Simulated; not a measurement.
Theory: DFT PBE, scalar-relativistic, plane waves, PAW. Cutoff 420 eV, Γ-centred meshes of about 0.25 Å⁻¹ or finer for metals and 0.3 Å⁻¹ for insulators (2π included), Gaussian smearing. No spin polarisation.

Relaxed forms of CsH:

Cell 1.

Space group Fm-3m (No. 225). a = 6.447 Å, b = 6.447 Å, c = 6.447 Å, α = 90.00°, β = 90.00°, γ = 90.00°
```csv
atom,site,symmetry,x,y,z
Cs,4a,m-3m,0.0000,0.0000,0.0000
H,4b,m-3m,0.5000,0.0000,0.0000
```

Cell 2.

Space group P6_3/mmc (No. 194). a = 5.336 Å, b = 5.336 Å, c = 6.415 Å, α = 90.00°, β = 90.00°, γ = 120.00°
```csv
atom,site,symmetry,x,y,z
Cs,2d,-6m2,0.3333,0.6667,0.7500
H,2c,-6m2,0.3333,0.6667,0.2500
```

Cell 3.

Space group P-6m2 (No. 187). a = 4.359 Å, b = 4.359 Å, c = 3.955 Å, α = 90.00°, β = 90.00°, γ = 120.00°
| atom | site | symmetry | x | y | z |
| --- | --- | --- | --- | --- | --- |
| Cs | 1b | -6m2 | 0.0000 | 0.0000 | 0.5000 |
| H | 1e | -6m2 | 0.6667 | 0.3333 | 0.0000 |

Question: Order them by Kohn–Sham gap, widest first, and say which is lowest in energy.

Answer: Gaps on the mesh: 2.98 eV for cell 2, 2.62 eV for cell 3, 2.36 eV for cell 1. Lowest in energy is cell 1; cell 2 lies 22 meV/atom higher and cell 3 lies 32 meV/atom higher. The widest gap doesn't belong to the lowest form. Counting H atoms around Cs (those within 1.25 times the shortest such distance or 1.15 times the sum of covalent radii): cell 1 (rock salt type, Fm-3m, 33.5 Å³/atom) has Cs 6; cell 2 (P6_3/mmc, 39.5 Å³/atom) has Cs 5; cell 3 (tungsten carbide type, P-6m2, 32.5 Å³/atom) has Cs 6.

Gaps are read on each cell's k mesh and can be smaller between its points; Kohn–Sham gaps at this level usually fall short of measured ones. With hydrogen, zero-point motion can shift such differences by 10 meV/atom or more. With atoms moved at random, cell 1 and cell 2 came back. Cell 3 had no clear such test and can be a saddle point. Some candidate types were left out of the draw beforehand, so a known form may be missing.

Wall-clock times, where recorded: PBE cell relaxation (3 runs, 2 to 4 atoms), 3 to 56 s each on one thread; PBE phonon run, 89 s on 3 threads. They ran on Arm Neoverse V1. Launch command of the longest: `dft run input.yaml --threads 3 --pin off --max-ram 7680MiB --backend cpu --events-out ev --progress --plain --runs-dir out`. The times give a sense of scale, and aren't a controlled comparison. The hosts were shared, so the times are rough. The program was a development build.
